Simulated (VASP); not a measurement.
Write the native input for VASP 6.6.1 that does the following.

```yaml
Task: single point
Functional: PBEsol
Potentials_or_basis: VASP PAW PBE potentials, release 64 (Be, C, H)
Cutoff: 520 eV
k_mesh: 5 × 4 × 1
Occupations: fermi-dirac, width 0.15 eV
Spin: no spin polarisation
Dipole_correction: no
Further_INCAR_settings: LREAL = Auto; ALGO = Fast; EDIFF = 1e-06; NBANDS = 39
```

The structure of Be18H4C lies in POSCAR:

```
Be18H4C
1.0
    4.5800000000      0.0000000000      0.0000000000
    3.4350000000      5.9495950000      0.0000000000
    0.0000000000      0.0000000000     16.5884300000
Be C H
18 1 4
Direct
    0.0000000000      0.0000000000      0.0602830000
    0.5000000000      0.0000000000      0.0602830000
    0.0000000000      0.3333333000      0.0602830000
    0.5000000000      0.3333333000      0.0602830000
    0.0000000000      0.6666667000      0.0602830000
    0.5000000000      0.6666667000      0.0602830000
   -0.1671562232      0.2224591276      0.1703081635
    0.3329122401      0.2224678428      0.1703035004
   -0.1671508731      0.5558424085      0.1703528183
    0.3328660859      0.5558055001      0.1703435808
   -0.1671491704      0.8891627372      0.1703015841
    0.3328657638      0.8891566008      0.1703671033
   -0.0001338902      0.0000660829      0.2803912483
    0.5000838372      0.0000411131      0.2803349783
    0.0001752120      0.3332281137      0.2803266270
    0.4999724671      0.3332807912      0.2803891964
   -0.0000268244      0.6667257307      0.2803252939
    0.4999992620      0.6666854986      0.2805569559
    0.5172209915      0.6606026020      0.5102360286
    0.2715311889      0.6854744681      0.4907801473
    0.7183436981      0.4978638762      0.4878415747
    0.5524716656      0.7958912114      0.4855607182
    0.5263805951      0.6631800947      0.5763467835
```

The cell was built by a generator and needn't be a form met in nature.

One way to write it, as run:

INCAR

```
PREC     = Accurate       # precision mode
ENCUT    = 520            # plane-wave cutoff, eV
EDIFF    = 1E-6           # SCF threshold, eV
ISMEAR   = -1             # smearing method
SIGMA    = 0.15           # smearing width, eV
LREAL    = Auto         
LASPH    = T              # aspherical terms in the spheres
NELM     = 80             # most SCF steps
ALGO     = Fast           # electronic algorithm
ISIF     = 2              # what is computed and relaxed
LWAVE    = F              # write WAVECAR
LCHARG   = F              # write CHGCAR
GGA      = PS             # functional
NBANDS   = 39             # bands
```

KPOINTS

```
Automatic mesh
0
Gamma
  5 4 1
```

Potentials or basis: VASP PAW PBE potentials, release 64 (Be, C, H).

Launch:

```console
$ cat potpaw_PBE.64/Be/POTCAR potpaw_PBE.64/C/POTCAR potpaw_PBE.64/H/POTCAR > POTCAR
$ mpirun -np 1 vasp_std > vasp.out
```

Results of the run:

```yaml
Largest_force: 0.031 eV/Å
Band_gap_on_the_k_mesh: none (metal or under the smearing width)
```

Caveat: the PAW data sets were made with another functional, which shifts forces and pressure a little.

It took 4.7 min on 1 thread of AMD EPYC 9R14 (Zen 4), with other jobs on the host, peak memory 0.54 GiB.
